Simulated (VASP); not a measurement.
# HfO2: single point with PBE

The system is HfO2.

```
O Hf
1.0
     5.78461   -0.88451   -1.63347
    -0.10478    5.09607   -1.37489
     1.11033    1.41437    4.62443
O Hf
8 4
Direct
  0.12638 0.23026 0.79809
  0.81016 0.71028 0.78563
  0.66542 0.28646 0.41062
  0.37362 0.66525 0.76960
  0.01445 0.54494 0.18163
  0.71502 0.97826 0.85394
  0.23394 0.87974 0.22350
  0.44405 0.15263 0.13622
  0.81637 0.38299 0.00748
  0.05003 0.92479 0.93100
  0.44347 0.15466 0.58631
  0.32840 0.51394 0.08063
```

The cell was built by a generator and needn't be a form met in nature.

```
Program                : VASP 6.6.1
Task                   : single point
Functional             : PBE
Potentials or basis    : VASP PAW PBE potentials, release 64 (O, Hf_pv)
Cutoff                 : 520 eV
k mesh                 : 3 × 3 × 3
Occupations            : fermi-dirac, width 0.1 eV
Spin                   : no spin polarisation
Dipole correction      : no
Further INCAR settings : ALGO = Fast; EDIFF = 1e-06; NBANDS = 56
```

```json
{
 "Pressure": "40.3 GPa",
 "Largest force": "16.284 eV/Å",
 "Band gap on the k mesh": "none (metal or under the smearing width)"
}
```

Forces on the atoms (eV/Å):
```
O     0.517   6.244  -5.817
O    -0.771  -8.881  -0.958
O     6.573   4.425  -2.000
O    -1.373   1.124  -5.227
O    11.036   5.658   4.341
O    -2.938   7.198  -0.126
O     4.562  -0.536   6.808
O    -1.687   1.849  -4.548
Hf  -13.851  -8.404  -1.633
Hf   -2.281  -4.175   0.914
Hf   -1.208  -3.779   3.462
Hf    1.421  -0.722   4.784
```

Stress tensor (GPa, compression positive):
```
 56.69  22.32  -0.03
 22.32  37.29 -14.43
 -0.03 -14.43  27.03
```

Levels at points of the mesh, in eV from the Fermi level:
```
           k point  band 40  band 41  band 42  band 43  band 44  band 45  band 46  band 47  band 48  band 49
(0.00, 0.00, 0.00)    -3.47    -2.44    -1.76    -0.73    -0.54    -0.12     0.66     0.95     1.47     1.77
```

Wall time 2.4 min on 1 thread of Intel(R) Xeon(R) Platinum 8259CL CPU @ 2.50GHz (Skylake/Cascade Lake), on a shared host, peak memory 0.31 GiB.

Caveat: the k mesh is coarse (spacing up to 0.42 Å⁻¹), so the values aren't converged; the pressure on the cell as given is tens of GPa. Spin-orbit coupling is left out, which matters for the levels of Hf.
